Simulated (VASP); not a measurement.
# GaSb (F-43m) in VASP: further runs

GaSb is run at these levels: PBEsol; tasks: relaxation of cell and atoms, single point.

Program: VASP 6.6.1. These are calculated values, not measurements. Logs are shortened: lines on timing, memory, paths and dates and some standing lists are left out, and cuts for length are marked.

**Experimental background.**

A printed reference work, data compilation reports, for a bulk crystal of GaSb at 4.2 K: band gap 0.811 eV (direct).

The results are compared with them further down.

## 1. The cell of the first run

The structure is cubic, space group F-43m (No. 216). Conventional cell: a = 6.118 Å, b = 6.118 Å, c = 6.118 Å, α = 90.00°, β = 90.00°, γ = 90.00°. Ga (site symmetry -43m) has 4 Sb at 2.65 Å within 3.5 Å. Within 3.5 Å of Sb (site symmetry -43m) lie 4 Ga at 2.65 Å.

## 2. Relaxation of cell and atoms, PBEsol

File INCAR:

```
SYSTEM = GaSb
  PREC = Accurate
  ENCUT = 500
  EDIFF = 1E-7
  ISMEAR = -1
  SIGMA = 0.1
  LREAL = .FALSE.
  LASPH = .TRUE.
  NELM = 120
  ALGO = Normal
  ISIF = 3
  LWAVE = .FALSE.
  LCHARG = .FALSE.
  GGA = PS
  IBRION = 2
  NSW = 80
  EDIFFG = -0.01
  GGA_COMPAT = .FALSE.
  NELMIN = 4
```

File KPOINTS:

```
Automatic mesh
0
G
  9 9 9
  0 0 0
```

File POSCAR:

```
GaSb
1.0
    0.0000000000      3.0590000000      3.0590000000
    3.0590000000      0.0000000000      3.0590000000
    3.0590000000      3.0590000000      0.0000000000
Ga Sb
1 1
Direct
    0.0000000000      0.0000000000      0.0000000000
    0.2500000000      0.2500000000      0.2500000000
```

Potentials or basis: VASP PAW PBE potentials, release 64 (Ga_d, Sb).

Launch:

```bash
$ cat potpaw_PBE.64/Ga_d/POTCAR potpaw_PBE.64/Sb/POTCAR > POTCAR
$ mpirun -np 1 vasp_std > vasp.out
```

OUTCAR:

```text
SYSTEM = GaSb
   PREC = Accurate
   ENCUT = 500
   EDIFF = 1E-7
   ISMEAR = -1
   LREAL = .FALSE.
   LASPH = .TRUE.
   NELM = 120
   ISIF = 3
   GGA = PS
   IBRION = 2
   NSW = 80
   EDIFFG = -0.01
   NELMIN = 4

 ion  position               nearest neighbor table
   1  0.000  0.000  0.000-   2 2.65   2 2.65   2 2.65   2 2.65
   2  0.250  0.250  0.250-   1 2.65   1 2.65   1 2.65   1 2.65

  LATTYP: Found a face centered cubic cell.
 ALAT       =     6.1180000000

  Lattice vectors:

 A1 = (   0.0000000000,   3.0590000000,   3.0590000000)
 A2 = (   3.0590000000,   0.0000000000,   3.0590000000)
 A3 = (   3.0590000000,   3.0590000000,   0.0000000000)

Analysis of symmetry for initial positions (statically):
=====================================================================
 Subroutine PRICEL returns:
 Original cell was already a primitive cell.

 Routine SETGRP: Setting up the symmetry group for a
 face centered cubic supercell.

 Subroutine GETGRP returns: Found 24 space group operations
 (whereof 24 operations were pure point group operations)
 out of a pool of 48 trial point group operations.

The static configuration has the point symmetry T_d .

Analysis of symmetry for dynamics (positions and initial velocities):
=====================================================================
 Subroutine PRICEL returns:
 Original cell was already a primitive cell.

 Routine SETGRP: Setting up the symmetry group for a
 face centered cubic supercell.

 Subroutine GETGRP returns: Found 24 space group operations
 (whereof 24 operations were pure point group operations)
 out of a pool of 48 trial point group operations.

The dynamic configuration has the point symmetry T_d .

 Subroutine INISYM returns: Found 24 space group operations
 (whereof 24 operations are pure point group operations),
 and found     1 'primitive' translations

----------------------------------------------------------------------------------------

                                     Primitive cell

  volume of cell :      57.2491

  direct lattice vectors                    reciprocal lattice vectors
     0.000000000  3.059000000  3.059000000    -0.163452109  0.163452109  0.163452109
     3.059000000  0.000000000  3.059000000     0.163452109 -0.163452109  0.163452109
     3.059000000  3.059000000  0.000000000     0.163452109  0.163452109 -0.163452109

  length of vectors
     4.326079287  4.326079287  4.326079287     0.283107357  0.283107357  0.283107357

  position of ions in fractional coordinates (direct lattice)
     0.000000000  0.000000000  0.000000000
[... 91 lines left out ...]
   EMIN   =  10.00;   EMAX   =-10.00  energy-range for DOS
   EFERMI =   0.00;   METHOD = LEGACY
   ISMEAR =    -1;   SIGMA  =   0.10  broadening in eV -4-tet -1-fermi 0-gaus
   EFERMI_NEDOS =   21; number of points for ismear=-14 and -15
   IALGO  =     38    algorithm
   IMIX   =      4    mixing-type and parameters
     AMIX     =   0.40;   BMIX     =  1.00
     AMIX_MAG =   1.60;   BMIX_MAG =  1.00
  volume/ion in A,a.u.               =      28.62       193.17
  Fermi-wavevector in a.u.,A,eV,Ry     =   1.113208  2.103657 16.860766  1.239231
  Thomas-Fermi vector in A             =   2.249790
   LORBIT       =      0    0 simple, 1 ext, 2 COOP (PROOUT), +10 PAW based schemes
   GGA     = PS    functional components
   LHFCALC =     F    Hartree Fock is set to
   AEXX    =    0.0000 exact exchange contribution
   IVDW    =     0    specifies the selected vdW correction
   LEPSILON=     F    determine dielectric tensor
   LRPA    =     F    only Hartree local field effects (RPA)
 conjugate gradient relaxation of ions
 non-spin polarized calculation
  energy-cutoff  :      500.00
  volume of cell :       57.25
 maximum number of plane-waves:      1469
   NGX = 15   NGY = 15   NGZ = 15

 number of electron      17.9999986 magnetization

 Free energy of the ion-electron system (eV)
  ---------------------------------------------------
  ext. energy  EPLUGINS =         0.00000000
  ---------------------------------------------------
  free energy    TOTEN  =        -8.15247377 eV

  energy without entropy =       -8.14990170  energy(sigma->0) =       -8.15118774

 E-fermi :   4.8559     XC(G=0):  -9.2667

 val. band max:        4.7305110633   @ k =   0.0000   0.0000   0.0000
 cond. band min:       5.0996822331   @ k =   0.4444   0.0000   0.0000
 fundamental gap:      0.3691711698
 Fermi energy:         4.8559271815

 k-point     1 :       0.0000    0.0000    0.0000
  band No.  band energies     occupation
      1     -10.2656      2.00000
      2     -10.2656      2.00000
      3     -10.2656      2.00000
      4     -10.2153      2.00000
      5     -10.2153      2.00000
      6      -6.7731      2.00000
      7       4.7215      1.58640
      8       4.7305      1.55604
      9       4.7305      1.55604
     10       4.7305      1.55604
     11       7.4884      0.00000
     12       7.4884      0.00000
     13       7.4884      0.00000
[... 354 lines left out ...]
  band No.  band energies     occupation
      1     -10.3104      2.00000
      2     -10.2415      2.00000
      3     -10.2415      2.00000
      4     -10.2271      2.00000
      5     -10.2112      2.00000
      6      -4.4940      2.00000
      7      -1.8624      2.00000
      8       2.1901      2.00000
      9       2.1901      2.00000
     10       5.5374      0.00219
     11       6.0326      0.00002
     12      13.0522      0.00000
     13      13.0522      0.00000

 [... further k-points ...]

------------------------ aborting loop because EDIFF is reached ----------------------------------------

  FORCE on cell =-STRESS in cart. coord.  units (eV):
  Direction    XX          YY          ZZ          XY          YZ          ZX
  --------------------------------------------------------------------------------------
  -------------------------------------------------------------------------------------
  Total       -0.0194781     -0.0194781     -0.0194781      0.0000000      0.0000000      0.0000000
  in kB       -0.5451153     -0.5451153     -0.5451153      0.0000000      0.0000000      0.0000000
  external PRESSURE =      -0.5451153 kB  Pullay stress =       0.0000000 kB

 VOLUME and BASIS-vectors are now :
 -----------------------------------------------------------------------------
  energy-cutoff  :      500.00
  volume of cell :       57.25
      direct lattice vectors                 reciprocal lattice vectors
     0.000000000  3.059000000  3.059000000    -0.163452109  0.163452109  0.163452109
     3.059000000  0.000000000  3.059000000     0.163452109 -0.163452109  0.163452109
     3.059000000  3.059000000  0.000000000     0.163452109  0.163452109 -0.163452109

 POSITION                                       TOTAL-FORCE (eV/Angst)
 -----------------------------------------------------------------------------------
      0.00000      0.00000      0.00000         0.000000     -0.000000     -0.000000
      1.52950      1.52950      1.52950        -0.000000      0.000000      0.000000
 -----------------------------------------------------------------------------------
    total drift:                                0.000000      0.000000      0.000000

  FREE ENERGIE OF THE ION-ELECTRON SYSTEM (eV)
  ---------------------------------------------------
  free  energy   TOTEN  =        -8.1524737740 eV

  energy  without entropy=       -8.1499017034  energy(sigma->0) =       -8.15118774

 reached required accuracy - stopping structural energy minimisation
```

Run time: 24 s. Hardware: 1 thread of AMD EPYC (Zen 3), shared host; peak memory 0.16 GiB.

What came out:

* Free energy: -8.1525 eV
* Pressure after relaxing: -0.1 GPa
* Band gap on the k mesh: zero (filled and empty bands touch)

Final structure:
```
Ga Sb
1.0
     0.00000    3.05900    3.05900
     3.05900    0.00000    3.05900
     3.05900    3.05900    0.00000
Ga Sb
1 1
Direct
  0.00000 0.00000 0.00000
  0.25000 0.25000 0.25000
```

Caveat: the relaxation stopped at its first step, so nothing moved; semilocal functionals underestimate gaps, and a narrow one can read as zero; the PAW data sets were made with another functional, which shifts forces and pressure a little; spin-orbit coupling is left out, which moves the levels of the heavy elements.

## 3. Single point, PBEsol

This run uses another cell than the first one, of 28.52 Å³/atom.

File INCAR:

```
ALGO = Normal
EDIFF = 1E-6
ENCUT = 500
GGA = PS
GGA_COMPAT = F
ISIF = 2
ISMEAR = -1
LASPH = T
LCHARG = F
LREAL = F
LWAVE = F
NBANDS = 16
NELM = 120
PREC = Accurate
SIGMA = 0.1
```

File KPOINTS:

```
k-points
0
Gamma
  9 9 9
```

File POSCAR:

```
GaSb
1.0
    0.0000000000      3.0553887138      3.0553887138
    3.0553887138      0.0000000000      3.0553887138
    3.0553887138      3.0553887138      0.0000000000
Ga Sb
1 1
Direct
    0.0000000000      0.0000000000      0.0000000000
    0.2500000000      0.2500000000      0.2500000000
```

Potentials or basis: VASP PAW PBE potentials, release 64 (Ga_d, Sb).

Launch:

```bash
$ cat potpaw_PBE.64/Ga_d/POTCAR potpaw_PBE.64/Sb/POTCAR > POTCAR
$ mpirun -np 1 vasp_std > vasp.out
```

OUTCAR:

```text
EDIFF = 1E-6
   ENCUT = 500
   GGA = PS
   ISIF = 2
   ISMEAR = -1
   LASPH = T
   LREAL = F
   NELM = 120
   PREC = Accurate

 ion  position               nearest neighbor table
   1  0.000  0.000  0.000-   2 2.65   2 2.65   2 2.65   2 2.65
   2  0.250  0.250  0.250-   1 2.65   1 2.65   1 2.65   1 2.65

  LATTYP: Found a face centered cubic cell.
 ALAT       =     6.1107774276

  Lattice vectors:

[... 638 lines left out ...]
     16      15.9000      0.00000

 [... further k-points ...]

------------------------ aborting loop because EDIFF is reached ----------------------------------------

  FORCE on cell =-STRESS in cart. coord.  units (eV):
  Direction    XX          YY          ZZ          XY          YZ          ZX
  --------------------------------------------------------------------------------------
  -------------------------------------------------------------------------------------
  Total        0.0444465      0.0444465      0.0444465      0.0000000      0.0000000     -0.0000000
  in kB        1.2482983      1.2482983      1.2482983      0.0000000      0.0000000     -0.0000000
  external PRESSURE =       1.2482983 kB  Pullay stress =       0.0000000 kB

 VOLUME and BASIS-vectors are now :
 -----------------------------------------------------------------------------
  energy-cutoff  :      500.00
  volume of cell :       57.05
      direct lattice vectors                 reciprocal lattice vectors
     0.000000000  3.055388714  3.055388714    -0.163645299  0.163645299  0.163645299
     3.055388714  0.000000000  3.055388714     0.163645299 -0.163645299  0.163645299
     3.055388714  3.055388714  0.000000000     0.163645299  0.163645299 -0.163645299

 POSITION                                       TOTAL-FORCE (eV/Angst)
 -----------------------------------------------------------------------------------
      0.00000      0.00000      0.00000        -0.000000     -0.000000      0.000000
      1.52769      1.52769      1.52769         0.000000      0.000000      0.000000
 -----------------------------------------------------------------------------------
    total drift:                                0.000000      0.000000      0.000000

  FREE ENERGIE OF THE ION-ELECTRON SYSTEM (eV)
  ---------------------------------------------------
  free  energy   TOTEN  =        -8.1524245921 eV

  energy  without entropy=       -8.1499093847  energy(sigma->0) =       -8.15116699
```

stdout:

```text
POSCAR found type information on POSCAR GaSb
 POSCAR found :  2 types and       2 ions
 scaLAPACK will be used
 -----------------------------------------------------------------------------
|                                                                             |
|                                                                             |
|     You enforced a specific xc type in the INCAR file but a different       |
|     I HOPE YOU KNOW WHAT YOU ARE DOING!                                     |
|                                                                             |
 -----------------------------------------------------------------------------

 LDA part: xc-table for (Slater+PW92), standard interpolation
 POSCAR, INCAR and KPOINTS ok, starting setup
 FFT: planning ... GRIDC
 FFT: planning ... GRID_SOFT
 FFT: planning ... GRID
 WAVECAR not read
 entering main loop
```

Wall time 24 s (1 thread of Intel Xeon 8481C, shared host); peak memory 0.18 GiB.

Results:

| Item | Value |
| --- | --- |
| Free energy | -8.1524 eV |
| Pressure | 0.1 GPa |
| Band gap on the k mesh | 0.02 eV |

Caveat: the smearing spreads over this small gap; semilocal functionals underestimate gaps, and a narrow one can read as zero; the PAW data sets were made with another functional, which shifts forces and pressure a little; spin-orbit coupling is left out, which moves the levels of the heavy elements; an odd mesh through Γ misses points on the zone boundary, where band edges can lie.

## 4. Comparison with measurements

Step 3. Against the measured gap of GaSb, 0.811 eV (direct; 4.2 K; a printed reference work, data compilation), the calculated 0.02 eV is off by -0.79 eV. Spin-orbit coupling on Ga, Sb is left out. The value is that of PBEsol on a finite k mesh, which can miss the band edges, without temperature or zero-point motion. Semilocal functionals fall short of measured gaps as a rule.

The gap in the log of VASP goes by the Fermi energy; the results here count the filled bands.